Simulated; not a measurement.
**BiTeBr in 2 structures**

2 cells of BiTeBr were relaxed with r2SCAN. Simulated, non-magnetic, generated structures, which need not be known phases.

Janus 1T monolayer:
```cif
data_structure
_symmetry_space_group_name_H-M 'P 1'
_symmetry_Int_Tables_number 1
_cell_length_a 4.3207
_cell_length_b 4.3207
_cell_length_c 30.5273
_cell_angle_alpha 90.000
_cell_angle_beta 90.000
_cell_angle_gamma 120.000
_cell_volume 493.54
loop_
_atom_site_label
_atom_site_type_symbol
_atom_site_fract_x
_atom_site_fract_y
_atom_site_fract_z
_atom_site_occupancy
Bi1 Bi 0.00000 0.00000 0.29565 1
Te1 Te 0.33333 0.66667 0.35248 1
Br1 Br 0.66667 0.33333 0.23632 1
```
Two periodic directions, a and b.

Janus 2H monolayer:
```yaml
crystal:
  lattice:
    - [4.20054, 0.00000, 0.00000]
    - [-2.10027, 3.63777, 0.00000]
    - [0.00000, 0.00000, 31.02867]
  atoms:
    - { symbol: Bi, position: [0.33333, 0.66667, 0.29179] }
    - { symbol: Te, position: [0.66667, 0.33333, 0.35102] }
    - { symbol: Br, position: [0.66667, 0.33333, 0.22735] }
```
Periodic in the plane only; c spans the vacuum.

Energies are counted from the lowest cell, each relaxed with the functional named (k spacing about 0.3 1/Å); gaps are on the r2SCAN cells (d direct, i indirect).
```tsv
structure	a (Å)	thickness (Å)	E, r2SCAN (meV/atom)	E, PBEsol (meV/atom)	E, LDA (meV/atom)	E, PBE (meV/atom)	gap, PBE (eV)	gap, r2SCAN (eV)	gap, HSE06 (eV)	gap, PBE0 (eV)
Janus 1T monolayer	4.321	3.55	0	0	0	0	1.62 i (K–Γ (0.70) → Γ)	1.93 i (K–Γ (0.70) → Γ)	2.21 i (K–Γ (0.70) → Γ)	2.83 i (K–Γ (0.70) → Γ)
Janus 2H monolayer	4.201	3.84	127	115	116	116	1.85 i (Γ → K)	2.09 i (Γ → K)	2.42 i (Γ → K)	3.08 i (Γ → K)
```

Among these cells the lowest with r2SCAN is Janus 1T monolayer, 127 meV an atom below the next, Janus 2H monolayer. Other structures, not computed here, could lie lower. PBEsol, LDA, PBE agree on the lowest cell.

Against Janus 1T monolayer (HSE06 gap 2.21 eV): Janus 2H monolayer +0.22 eV at -5.5 % area.

Spin-orbit coupling is left out; in compounds of Pb, Bi, Tl or Hg it can lower a gap by up to about 1 eV, split its edges or invert the bands.

Where an edge lies off the special points, it is a point of the mesh or the k point where a search put PBE's edge or least direct gap, reused for the other functionals, whose own edges may lie a little apart.

The meshes of the hybrids are coarse, so their gaps aren't converged to the digits shown.

For some runs the program warns that the potential is rough where the density is thin, which bears on the empty states there.

Time and hardware: 16 timed runs behind this (inputs of 3 atoms) took 12 s to 4.2 min of wall time each (median 21 s), on 4 threads of Arm Neoverse V1 or Arm Neoverse V2. Among them: PBE band structure (2 runs), 13 s each; PBEsol relaxation (2 runs), 12 to 14 s each; r2SCAN single point (2 runs), 20 to 21 s each; PBE relaxation (2 runs), 16 to 51 s each; HSE06 single point (2 runs), 3.7 to 3.9 min each; PBE0 single point (2 runs), 4.1 to 4.2 min each. Launch command: `dft run input.yaml --threads 4 --pin off --max-ram 5529MiB --backend cpu --events-out ev --progress --plain --runs-dir out`. The times give a sense of scale, and aren't a controlled comparison. The hosts were shared with other jobs. The program was a development build.
